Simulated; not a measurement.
# EuGe3Pt, single run

Run with:

```bash
dft run input.yaml --threads 1 --pin off --max-ram 2560MiB --backend cpu --events-out ev --progress --plain --runs-dir out
```

The input file (plane waves):

```yaml
crystal:
  lattice:
    - [-0.012951, 4.494634, -0.009932]
    - [4.499053, -0.012951, -0.02986]
    - [2.276711, 2.252037, -5.121573]
  atoms:
    - { symbol: Eu, position: [0.003555, 0.009826, 0.012127], spin: 6.9 }
    - { symbol: Pt, position: [0.631568, 0.689227, 0.67727] }
    - { symbol: Ge, position: [0.394042, 0.423067, 0.19956] }
    - { symbol: Ge, position: [0.799124, 0.262765, 0.446576] }
    - { symbol: Ge, position: [0.30966, 0.658882, 0.495951] }
kpoints:
  mp_grid: { grid: [5, 5, 4], shift: [0.0, 0.0, 0.5] }
magnetization:
  spin_polarized: true
scf:
  occupations: { method: fermi_dirac }
  lower_state_search: standard
hamiltonian:
  pseudopotentials: { kind: paw }
  xc: pbe
  hubbard:
    projectors: all-electron-ortho-atomic
    sites: [{ species: Eu, l: f, u_eff: 4.52 }]
basis:
  ecutwfc: 420
  xc_grid: 1
output:
  forces: true
  stress: true
  eigenvalues: true
```

Origin of the cell: a strained cell with displaced atoms, so it need not be a known compound.

The smearing width isn't typed, so it takes its default of 0.1 eV.

Output (shortened):

```
Eu: projections on atomic orbitals take those of the free atom [Kr 4d10] 4f7 5s2 5p6 5d0 6s2, of charge +0.00 (hamiltonian.pseudopotentials.projection_atoms); the dataset's partial waves leav […]
Pt: projections on atomic orbitals take those of the free atom [Kr 4d10 4f14] 5s2 5p6 5d9 6s1, of charge +0.00 (hamiltonian.pseudopotentials.projection_atoms); the dataset's partial waves lea […]
Ge: projections on atomic orbitals take those of the free atom [Ar] 3d10 4s2 4p2, of charge +0.00 (hamiltonian.pseudopotentials.projection_atoms); the dataset's partial waves leave at most 1. […]
Pseudopotentials: kind: paw
Pseudopotential: Eu, paw, valence charge 17, recommended cutoff 420 eV (normal), Eu.paw
Pseudopotential: Pt, paw, valence charge 18, recommended cutoff 420 eV (normal), Pt.paw
Pseudopotential: Ge, paw, valence charge 14, recommended cutoff 420 eV (normal), Ge.paw
Functional definition: PBE
  exchange = pbe_x(kappa = kappa, mu = beta*pi^2/3)
  correlation = pbe_c(beta = beta)
Crystal: 5 atoms, lattice volume = 103.158 Å³
Basis set: ecut = 420 eV, 2007 PW (Γ)
[… 11 lines left out …]
Initial density: superposition of atomic densities (chi_scale 0.1, normalization cell, long waves kept (reshape's long-wave potential 0.01 eV rms))
Functional: x = pbe(κ = 0.804, μ = 0.219515), c = pbe(β = 0.066725)
SCF iter   1: F=—  HF=-34176.896779 eV  Δρ=6.03e-2  dr2=2.06e1  dr2_m=4.72e-1  M=6.890 μB ∫|m|=7.056 μB  defer=6
SCF iter   2: F=—  HF=-34175.318242 eV  Δρ=2.41e-2  dr2=2.52e0  dr2_m=1.88e-1  M=6.786 μB ∫|m|=6.936 μB
SCF iter   3: F=—  HF=-34175.328046 eV  Δρ=2.05e-2  dr2=7.64e-1  dr2_m=9.45e-2  M=6.947 μB ∫|m|=7.085 μB
SCF iter   4: F=—  HF=-34175.711949 eV  Δρ=1.09e-2  dr2=2.70e-1  dr2_m=2.02e-2  M=6.987 μB ∫|m|=7.132 μB
SCF iter   5: F=—  HF=-34175.830257 eV  Δρ=2.25e-3  dr2=3.30e-2  dr2_m=7.04e-4  M=7.027 μB ∫|m|=7.175 μB
SCF iter   6: F=—  HF=-34175.840046 eV  Δρ=1.13e-3  dr2=8.48e-3  dr2_m=1.57e-4  M=7.011 μB ∫|m|=7.157 μB
SCF iter   7: F=—  HF=-34175.844819 eV  Δρ=9.89e-4  dr2=1.63e-3  dr2_m=1.46e-4  M=7.003 μB ∫|m|=7.148 μB
SCF iter   8: F=—  HF=-34175.844855 eV  Δρ=9.94e-4  dr2=1.82e-3  dr2_m=1.74e-4  M=6.999 μB ∫|m|=7.145 μB
SCF iter   9: F=—  HF=-34175.844939 eV  Δρ=2.37e-4  dr2=2.49e-4  dr2_m=1.07e-5  M=7.000 μB ∫|m|=7.146 μB
SCF iter  10: F=—  HF=-34175.845011 eV  Δρ=1.88e-4  dr2=5.55e-5  dr2_m=8.21e-6  M=6.999 μB ∫|m|=7.146 μB
SCF iter   1: F=—  HF=-34175.845048 eV  Δρ=3.49e-4  dr2=1.57e-4  dr2_m=2.87e-5  M=6.997 μB ∫|m|=7.144 μB
SCF iter   2: F=—  HF=-34175.845355 eV  Δρ=6.02e-4  dr2=7.33e-4  dr2_m=6.11e-5  M=7.000 μB ∫|m|=7.147 μB
SCF iter   3: F=—  HF=-34175.845110 eV  Δρ=2.20e-4  dr2=2.35e-4  dr2_m=4.54e-6  M=6.999 μB ∫|m|=7.146 μB
SCF iter   4: F=—  HF=-34175.845057 eV  Δρ=6.93e-5  dr2=7.52e-5  dr2_m=8.96e-8  M=6.999 μB ∫|m|=7.146 μB
SCF iter   5: F=—  HF=-34175.845032 eV  Δρ=4.06e-5  dr2=3.66e-6  dr2_m=3.12e-7  M=6.998 μB ∫|m|=7.145 μB
SCF iter   6: F=—  HF=-34175.845032 eV  Δρ=2.38e-5  dr2=9.54e-7  dr2_m=9.12e-8  M=6.998 μB ∫|m|=7.145 μB
SCF iter   7: F=—  HF=-34175.845032 eV  Δρ=1.63e-5  dr2=3.24e-7  dr2_m=6.46e-8  M=6.998 μB ∫|m|=7.145 μB
SCF iter   8: F=—  HF=-34175.845032 eV  Δρ=1.37e-5  dr2=2.00e-7  dr2_m=4.00e-8  M=6.998 μB ∫|m|=7.145 μB
SCF iter   9: F=-34175.845032 eV  HF=-34175.845032 eV  Δρ=3.43e-6  dr2=3.20e-8  dr2_m=2.59e-9  M=6.998 μB ∫|m|=7.145 μB
SCF 1 converged in 9 iterations: F = -34175.845032 eV  dr2 = 3.20e-8
SCF converged after 19 iterations (10 of them in the search for the orbital order of the open f shells)
Magnetization: 6.9979 μB (41.9990 up, 35.0010 down)
Absolute magnetization: 7.1444 μB (∫|ρ↑−ρ↓|, with the PAW one-centre terms)
Spin contamination: 0.0837 ħ² per cell (⟨S²⟩ above its minimum at these occupations)
Per-site moments (μB) at R_I (Å): [(6.865840, 1.272381), (-0.013414, 0.885435), (-0.009136, 0.960432), (-0.010325, 0.977705), (-0.006021, 0.885435)]
Free energy (F): -34175.845032 eV
Harris-Foulkes:  -34175.845032 eV  (|F-HF|=1.84e-8)
Internal energy: -34175.793064 eV  (E = F + TS)
E sigma→0 (E₀):  -34175.819048 eV
Entropy (-TS):   -0.051968 eV (-10.394 meV/atom)
Fermi energy:    13.221970 eV
--- Per-component energies (eV) ---
  E_band       = -550.791400
  E_kinetic    = 1330.338190
  E_local      = -10777.624125  (includes V_loc(G=0)·N_el)
  E_nonlocal   = 1931.290132
  E_hartree    = 4567.129927
  E_xc         = -669.680147
  E_vxc        = -704.795711  (∫ρ·V_xc dr)
  E_hubbard    = 0.167003  (on-site DFT+U / exact-exchange correction)
  E_vhub       = -15.385879  (the Hubbard potential's part of the band-sum identity)
  E_paw        = -21901.938806  (= ΣΔE_a)
  E_vpaw       = -1448.876045  (= ΣTr[D̂ρ^β])
  E_aug_tail   = 0.001186  (compensation charges beyond the density's cutoff)
  E_ewald      = -8655.476424
  E_smearing   = -0.051968  (= −TS)
  Σ components = -34175.845032   (vs F -34175.845032, Δ=0.00e0)
--- Forces (eV/Å), atoms counted from 1 ---
  atom   1  Eu    -0.131374    -0.125328     0.586539
  atom   2  Pt    -0.264460     4.709492    -2.834804
  atom   3  Ge    -1.371569     0.552614     2.431896
  atom   4  Ge     0.876633    -0.325472    -1.011756
  atom   5  Ge     0.890720    -4.811210     0.828236
  max |Σ_I F_I| component: 1.10e-4 eV/Å
--- Stress (GPa, compression-positive) ---
        7.338107       4.928151      -0.963326
        4.928151      13.968929      -5.431538
       -0.963326      -5.431538       6.637880
  P = ⅓ Tr σ = 9.3150 GPa (93.150 kbar)
Occupation matrices written to <dir>
```

Caveats: no spin-orbit coupling, though heavy elements are present; one start, so the magnetic state may not be the lowest; the k mesh is coarse if the cell is a metal.

The run took 4.5 min on 1 thread of Intel(R) Xeon(R) Platinum 8375C CPU @ 2.90GHz (Ice Lake), on a shared host, peak memory 0.98 GiB, from the program's own first density.
